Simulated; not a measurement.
NiBi in the zincblende structure

Level of theory: DFT, PBE, scalar-relativistic, collinear spin; plane waves to 420 eV with PAW datasets, Γ-centred 12×12×12 mesh, 0.05 eV Gaussian smearing. The datasets are the program's generated set soft_2.

```xyz
2
Lattice="0.0000 2.9563 2.9563 2.9563 0.0000 2.9563 2.9563 2.9563 0.0000" Properties=species:S:1:pos:R:3 pbc="T T T"
Ni    0.0000    0.0000    0.0000
Bi    1.4781    1.4781    1.4781
```

The structure was built from a prototype; whether the compound forms in it isn't claimed.

Magnetic state: non-magnetic, site spin moments none.

The cell above was scaled in volume, its shape and atoms being fixed by the lattice's symmetry. Energies are counted from the cell above.

```
V (Å³/atom)  ΔE (meV/atom)  P from the stress (GPa)
     24.416          16.42                     3.93
     24.803           8.43                     2.73
     25.320           2.03                     1.29
     25.837           0.00                     0.02
     26.353           1.82                    -1.11
     26.870           7.08                    -2.12
     27.645          20.62                    -3.44
     28.420          40.03                    -4.55
```

Do the energies and the pressures agree? Compare −ΔE/ΔV between neighbouring points (1 meV/Å³ = 0.1602 GPa) with the mean of their pressures.

```csv
interval (Å³/atom),−ΔE/ΔV (GPa),mean P (GPa)
24.42 to 24.80,3.3,3.3
24.80 to 25.32,2.0,2.0
25.32 to 25.84,0.6,0.7
25.84 to 26.35,-0.6,-0.5
26.35 to 26.87,-1.6,-1.6
26.87 to 27.65,-2.8,-2.8
27.65 to 28.42,-4.0,-4.0
```
They differ by 0.03 GPa at most.

What do the two routes give for V0, B0 and B0′?

A third-order Birch–Murnaghan fit of the energies: V0 = 25.84 Å³/atom, B0 = 60 GPa, B0′ = 4.8. A polynomial of P in ln V, with B = −dP/d ln V at P = 0: V0 = 25.84 Å³/atom, B0 = 60 GPa, B0′ = 4.9.

B0·V0 = 59.9 GPa × 25.84 Å³ = 9.66 eV/atom sets the scale: near the minimum ΔE ≈ ½ B0 V0 x², with x = V/V0 − 1, and a pressure of 0.6 GPa squeezes the volume by about 1 %. At the ends of the curve: x = −5.5 % predicts 14.7 meV/atom and the run gives 16.4; x = +10.0 % predicts 48.1 meV/atom and the run gives 40.0. The curve is steeper than the parabola on the compressed side and flatter on the expanded side: the bulk modulus rises with pressure.

Scalar-relativistic only: spin–orbit splittings of the heavy atoms' levels are missing. The run is a metal.

Time and hardware: 8 of the runs behind this (inputs of 2 atoms) needed 12 to 49 s of wall time each (median 13 s), on 2 threads of Arm Neoverse V2. Launch command: `dft run input.yaml --threads 2 --pin off --max-ram 2662MiB --backend cpu --events-out ev --progress --plain --runs-dir out`. The hosts were shared, and the program was a development build.
